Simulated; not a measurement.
MoW: competing structures

The calculation used an electronic-structure code, DFT PBE, scalar-relativistic, plane waves, PAW. All cells share a 420 eV cutoff and Γ-centred k meshes spaced at most about 0.3 Å⁻¹ (about 0.25 or finer for metals, 2π included). No spin polarisation.

The zero of energy is the elements' standard structures at the same level; no fitted shifts are applied.

These are static total energies at zero pressure. Larger cells and other orderings weren't all tried, so the list isn't exhaustive. For metals, differences of a few meV/atom aren't resolved. These runs have no spin–orbit coupling, which can matter for W.

Invented guesses and database cells were relaxed alike, and ends that match in structure were merged. ΔE counts from the first row. Coordination counts all near atoms (those within 1.25 times the shortest distance at each site; a plus sign parts nearer from farther groups). The ends were matched against large subsets of the Crystallography Open Database and the Materials Project, so a missing match doesn't prove that a structure is unreported.

| # | reached from | type and space group | atoms | Å³/atom | coordination | ΔE (meV/atom) | gap on mesh (eV) | in databases | checks |
| --- | --- | --- | --- | --- | --- | --- | --- | --- | --- |
| 1 | Mo/W ordered on a cell of Cs | caesium chloride, Pm-3m (No. 221) | 2 | 16.0 | Mo 8+6, W 8+6 | 0 | 0.00 | no match | no imaginary mode at Γ (other wave vectors untested) |
| 2 | a Materials Project cell | Cmmm (No. 65) | 2 | 16.0 | Mo 8+6, W 8+6 | 6 | 0.00 | Materials Project | - |
| 3 | NaTl (B32) type (Fd-3m) | NaTl (B32), Fd-3m (No. 227) | 4 | 16.0 | Mo 8+6, W 8+6 | 7 | 0.00 | no match | - |
| 4 | Mo/W ordered on a cell of Sb | CuPt (L1_1), R-3m (No. 166) | 2 | 16.4 | Mo 6+6, W 6+6 | 399 | 0.00 | no match | - |

The first two are tied within the noise. The first: Space group Pm-3m (No. 221), cubic, a = 3.172 Å. Around Mo lie 8 W at 2.75 Å and 6 Mo at 3.17 Å; W has 8 Mo at 2.75 Å and 6 W at 3.17 Å. Its energy over the elements is −0.01 eV/atom. The formation energy is too near zero to say whether this cell lies below the elements. It is an invented cell; the lowest one relaxed from a database has Mo and W ordered on bcc sites, space group Cmmm (No. 65) and lies 6 meV/atom higher.

```
CELL_PARAMETERS angstrom
3.17175 0.00000 0.00000
0.00000 3.17175 0.00000
0.00000 0.00000 3.17175
ATOMIC_POSITIONS crystal
Mo 0.00000 0.00000 0.00000
W 0.50000 0.50000 0.50000
```

The second: Space group Cmmm (No. 65), orthorhombic, a = 3.173 Å, b = 4.488 Å, c = 4.486 Å. Mo has 4 W at 2.75 Å, 4 Mo at 2.75 Å, 4 W at 3.17 Å and 2 Mo at 3.17 Å; W is surrounded by 4 Mo at 2.75 Å, 4 W at 2.75 Å, 4 Mo at 3.17 Å and 2 W at 3.17 Å. Counting all near atoms, the first and the second both have Mo 8+6, W 8+6. Shaken at random and relaxed again, row 1 came back. Cells without such a test can be saddle points.

```yaml
crystal:
  lattice:
    - [1.58640, -2.24397, 0.00000]
    - [1.58640, 2.24397, 0.00000]
    - [0.00000, 0.00000, 4.48566]
  atoms:
    - { symbol: Mo, position: [0.00000, 0.00000, 0.00000] }
    - { symbol: W, position: [0.50000, 0.50000, 0.50000] }
```

Some structure types and database cells were kept out of the candidates from the start, so a known form may be missing.
